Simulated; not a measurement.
Zr, bcc: geometry optimisation

These are results of an electronic-structure code, DFT, PBEsol, plane waves (420 eV) with PAW, scalar-relativistic, not measurements. The PAW files were generated under PBE, with cores re-solved for the functional.

k-point mesh 12×12×12, Fermi-Dirac smearing 0.1 eV, no spin polarisation. Cell and atoms relax.

Starting structure:

```
Zr
1.0
    -1.79878    1.79878    1.79878
     1.79878   -1.79878    1.79878
     1.79878    1.79878   -1.79878
Zr
1
Direct
  0.00000 0.00000 0.00000
```

**Question.** What cell does the relaxation end in?

**Answer.** Im-3m with a = 3.526 Å; 21.92 Å³ per atom against 23.28 at the start (-5.8 %).

**Question.** How much energy does the relaxation gain?

**Answer.** 22.7 meV per atom.

Path of the relaxation (the plane waves are chosen anew near the end, which can shift the energy a little):

| step | E − E(final) (meV/atom) | V (Å³/atom) | P (GPa) | max force (eV/Å) |
| --- | --- | --- | --- | --- |
| 0 | 22.70 | 23.281 | -5.12 | 0.000 |
| 1 | 14.44 | 20.900 | 4.75 | 0.000 |
| 2 | -0.04 | 21.982 | -0.27 | 0.000 |
| 3 | -0.10 | 21.921 | -0.01 | 0.000 |
| 4 | 0.00 | 21.921 | -0.01 | 0.000 |

Timing: the PBEsol relaxation behind this took 2.1 s (wall time) on 2 threads (processor not recorded). The program was a development build.
